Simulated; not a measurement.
Input, command and steps of a relaxation.

```yaml
crystal:
  lattice:
    - [4.3464825003, 0.0, 0.0]
    - [0.0, 4.3464825003, 0.0]
    - [0.0, 0.0, 7.5707270417]
  atoms:
    - { symbol: Sr, position: [0.0, 0.5, 0.351] }
    - { symbol: Sr, position: [0.5, 0.0, 0.649] }
    - { symbol: As, position: [0.0, 0.0, 0.0] }
    - { symbol: As, position: [0.5, 0.5, 0.0] }
    - { symbol: Pt, position: [0.0, 0.5, 0.727] }
    - { symbol: Pt, position: [0.5, 0.0, 0.273] }
basis:
  ecutwfc: 420
kpoints:
  mp_grid: { grid: [4, 4, 2] }
hamiltonian:
  xc: pbe
scf:
  occupations: { method: gaussian, width: 0.1 }
  lower_state_search: "off"
output:
  forces: true
  stress: true
  eigenvalues: true
relax:
  adjacent_minimum: "off"
  f_tol: 0.04
  max_steps: 70
  cell: { stress_tol: 0.4 }
```

```bash
dft run input.yaml --threads 1 --pin off --max-ram 2560MiB --backend cpu --events-out ev --progress --plain --runs-dir out
```

Theory: DFT PBE, scalar-relativistic, plane waves, PAW.

Of 10 frames 10 are shown, positions in Å and forces in eV/Å; the SCF threshold varies from step to step. Steps run on the plane waves of an earlier cell, with a Pulay correction in the pressure. The basis is chosen afresh for the last frame, the zero of the energies, and at times for earlier ones too; energy and pressure can step there, also at an unchanged geometry. Where two frames share a geometry here, they differ by under 2 meV/atom and 0.3 GPa.

```xyz
6
Lattice="4.3465 0.0000 0.0000 0.0000 4.3465 0.0000 0.0000 0.0000 7.5707" Properties=species:S:1:pos:R:3:forces:R:3 pbc="T T T" step=1 free_energy_over_end_meV_per_atom=358.19 pressure_GPa=-0.48
Sr    0.0000    2.1732    2.6573    0.0000    0.0000   -0.8084
Sr    2.1732    0.0000    4.9134    0.0000    0.0000    0.8084
As    0.0000    0.0000    0.0000    0.0000    0.0000    0.0000
As    2.1732    2.1732    0.0000    0.0000    0.0000    0.0000
Pt    0.0000    2.1732    5.5039    0.0000    0.0000    1.9341
Pt    2.1732    0.0000    2.0668    0.0000    0.0000   -1.9341
6
Lattice="4.3270 0.0000 0.0000 0.0000 4.3270 0.0000 0.0000 0.0000 7.5848" Properties=species:S:1:pos:R:3:forces:R:3 pbc="T T T" step=2 free_energy_over_end_meV_per_atom=248.53 pressure_GPa=-0.52
Sr    0.0000    2.1635    2.6065    0.0000    0.0000   -0.0776
Sr    2.1635    0.0000    4.9783    0.0000    0.0000    0.0776
As    0.0000    0.0000    0.0000    0.0000    0.0000    0.0000
As    2.1635    2.1635    0.0000    0.0000    0.0000    0.0000
Pt    0.0000    2.1635    5.7094    0.0000    0.0000    1.2300
Pt    2.1635    0.0000    1.8754    0.0000    0.0000   -1.2300
6
Lattice="4.3263 0.0000 0.0000 0.0000 4.3263 0.0000 0.0000 0.0000 7.4695" Properties=species:S:1:pos:R:3:forces:R:3 pbc="T T T" step=3 free_energy_over_end_meV_per_atom=181.89 pressure_GPa=1.20
Sr    0.0000    2.1632    2.5877    0.0000    0.0000   -0.1574
Sr    2.1632    0.0000    4.8818    0.0000    0.0000    0.1574
As    0.0000    0.0000    0.0000    0.0000    0.0000    0.0000
As    2.1632    2.1632    0.0000    0.0000    0.0000    0.0000
Pt    0.0000    2.1632    5.8151    0.0000    0.0000    0.7696
Pt    2.1632    0.0000    1.6544    0.0000    0.0000   -0.7696
6
Lattice="4.4140 0.0000 0.0000 0.0000 4.4140 0.0000 0.0000 0.0000 7.3079" Properties=species:S:1:pos:R:3:forces:R:3 pbc="T T T" step=4 free_energy_over_end_meV_per_atom=104.31 pressure_GPa=0.73
Sr    0.0000    2.2070    2.5091    0.0000    0.0000   -0.2535
Sr    2.2070    0.0000    4.7988    0.0000    0.0000    0.2535
As    0.0000    0.0000    0.0000    0.0000    0.0000    0.0000
As    2.2070    2.2070    0.0000    0.0000    0.0000    0.0000
Pt    0.0000    2.2070    5.8778    0.0000    0.0000    0.8200
Pt    2.2070    0.0000    1.4301    0.0000    0.0000   -0.8200
6
Lattice="4.5097 0.0000 0.0000 0.0000 4.5097 0.0000 0.0000 0.0000 7.1087" Properties=species:S:1:pos:R:3:forces:R:3 pbc="T T T" step=5 free_energy_over_end_meV_per_atom=34.88 pressure_GPa=0.96
Sr    0.0000    2.2549    2.4045    0.0000    0.0000   -0.3006
Sr    2.2549    0.0000    4.7042    0.0000    0.0000    0.3006
As    0.0000    0.0000    0.0000    0.0000    0.0000    0.0000
As    2.2549    2.2549    0.0000    0.0000    0.0000    0.0000
Pt    0.0000    2.2549    5.8968    0.0000    0.0000    0.0577
Pt    2.2549    0.0000    1.2119    0.0000    0.0000   -0.0577
6
Lattice="4.6685 0.0000 0.0000 0.0000 4.6685 0.0000 0.0000 0.0000 6.7396" Properties=species:S:1:pos:R:3:forces:R:3 pbc="T T T" step=6 free_energy_over_end_meV_per_atom=14.73 pressure_GPa=1.25
Sr    0.0000    2.3343    2.1797    0.0000    0.0000    0.4984
Sr    2.3343    0.0000    4.5599    0.0000    0.0000   -0.4984
As    0.0000    0.0000    0.0000    0.0000    0.0000    0.0000
As    2.3343    2.3343    0.0000    0.0000    0.0000    0.0000
Pt    0.0000    2.3343    5.6924    0.0000    0.0000   -0.5458
Pt    2.3343    0.0000    1.0472    0.0000    0.0000    0.5458
6
Lattice="4.6568 0.0000 0.0000 0.0000 4.6568 0.0000 0.0000 0.0000 6.8397" Properties=species:S:1:pos:R:3:forces:R:3 pbc="T T T" step=7 free_energy_over_end_meV_per_atom=4.61 pressure_GPa=-0.84
Sr    0.0000    2.3284    2.2638    0.0000    0.0000    0.0897
Sr    2.3284    0.0000    4.5759    0.0000    0.0000   -0.0897
As    0.0000    0.0000    0.0000    0.0000    0.0000    0.0000
As    2.3284    2.3284    0.0000    0.0000    0.0000    0.0000
Pt    0.0000    2.3284    5.7184    0.0000    0.0000   -0.0267
Pt    2.3284    0.0000    1.1213    0.0000    0.0000    0.0267
6
Lattice="4.6521 0.0000 0.0000 0.0000 4.6521 0.0000 0.0000 0.0000 6.6972" Properties=species:S:1:pos:R:3:forces:R:3 pbc="T T T" step=8 free_energy_over_end_meV_per_atom=0.67 pressure_GPa=0.18
Sr    0.0000    2.3261    2.2512    0.0000    0.0000    0.0425
Sr    2.3261    0.0000    4.4460    0.0000    0.0000   -0.0425
As    0.0000    0.0000    0.0000    0.0000    0.0000    0.0000
As    2.3261    2.3261    0.0000    0.0000    0.0000    0.0000
Pt    0.0000    2.3261    5.5803    0.0000    0.0000   -0.0594
Pt    2.3261    0.0000    1.1169    0.0000    0.0000    0.0594
6
Lattice="4.6629 0.0000 0.0000 0.0000 4.6629 0.0000 0.0000 0.0000 6.6488" Properties=species:S:1:pos:R:3:forces:R:3 pbc="T T T" step=9 free_energy_over_end_meV_per_atom=0.34 pressure_GPa=0.10
Sr    0.0000    2.3315    2.2487    0.0000    0.0000   -0.0104
Sr    2.3315    0.0000    4.4001    0.0000    0.0000    0.0104
As    0.0000    0.0000    0.0000    0.0000    0.0000    0.0000
As    2.3315    2.3315    0.0000    0.0000    0.0000    0.0000
Pt    0.0000    2.3315    5.5307    0.0000    0.0000   -0.0029
Pt    2.3315    0.0000    1.1180    0.0000    0.0000    0.0029
6
Lattice="4.6629 0.0000 0.0000 0.0000 4.6629 0.0000 0.0000 0.0000 6.6488" Properties=species:S:1:pos:R:3:forces:R:3 pbc="T T T" step=10 free_energy_over_end_meV_per_atom=0.00 pressure_GPa=0.13
Sr    0.0000    2.3315    2.2487    0.0000    0.0000   -0.0107
Sr    2.3315    0.0000    4.4001    0.0000    0.0000    0.0107
As    0.0000    0.0000    0.0000    0.0000    0.0000    0.0000
As    2.3315    2.3315    0.0000    0.0000    0.0000    0.0000
Pt    0.0000    2.3315    5.5307    0.0000    0.0000   -0.0026
Pt    2.3315    0.0000    1.1180    0.0000    0.0000    0.0026
```

The start puts this composition into another compound's structure type, which needn't suit it. At the end the space group is P4/nmm (tolerance 0.05 Å).

Time: 74 s on 1 thread of Arm Neoverse V2 (shared host), peak memory 0.43 GiB.

The k mesh is coarse. Spin–orbit coupling is left out, which can shift energies with elements as heavy as these.